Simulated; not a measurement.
# Is this AlGa3P4 stable against decomposition?

Computed with DFT PBE, scalar-relativistic, plane waves, PAW. Settings: cutoff 420 eV, Γ-centred meshes spaced at most about 0.3 Å⁻¹ (2π included), Gaussian smearing. No spin polarisation.

Energies over the elements count from the elements' standard structures at the same level, with no fitted energy shifts. The references include black phosphorus.

All energies are static (0 K, no zero-point motion). The reference form of P is held partly by dispersion forces, which this level lacks.

The competitors are the elements and 5 reference phases of this chemical system (from databases or known types: Al3Ga, AlGa3, AlGaP2, AlP, GaP), relaxed at the same level; other known phases may be missing.

The candidate was reached from: Al and Ga ordered on zinc blende sites.

```
CELL_PARAMETERS angstrom
5.50717 0.00000 0.00000
0.00000 5.50717 0.00000
0.00000 0.00000 5.50717
ATOMIC_POSITIONS crystal
Al 0.00000 0.00000 0.00000
Ga 0.50000 0.00000 0.50000
Ga 0.50000 0.50000 0.00000
Ga 0.00000 0.50000 0.50000
P 0.75050 0.24949 0.24949
P 0.75050 0.75050 0.75050
P 0.24949 0.24949 0.75050
P 0.24949 0.75050 0.24949
```

**Question.** Where does it stand against these competitors?

**Answer.** Too close to call. Its formation energy is -0.481 eV/atom. The lowest competing mixture at this composition is this:

```json
{"phase": "AlP", "space group": "F-43m (No. 216)", "source": "Materials Project", "share of atoms": "0.2500", "ΔE_f (eV/atom)": "-0.633"}
{"phase": "GaP", "space group": "F-43m (No. 216)", "source": "Materials Project", "share of atoms": "0.7500", "ΔE_f (eV/atom)": "-0.432"}
```

The mixture lies at -0.482 eV/atom, and the candidate lies level with it within the noise. The candidate matches no cell in the subsets of the Crystallography Open Database and the Materials Project at hand. Checks: no imaginary mode at Γ (other wave vectors untested).
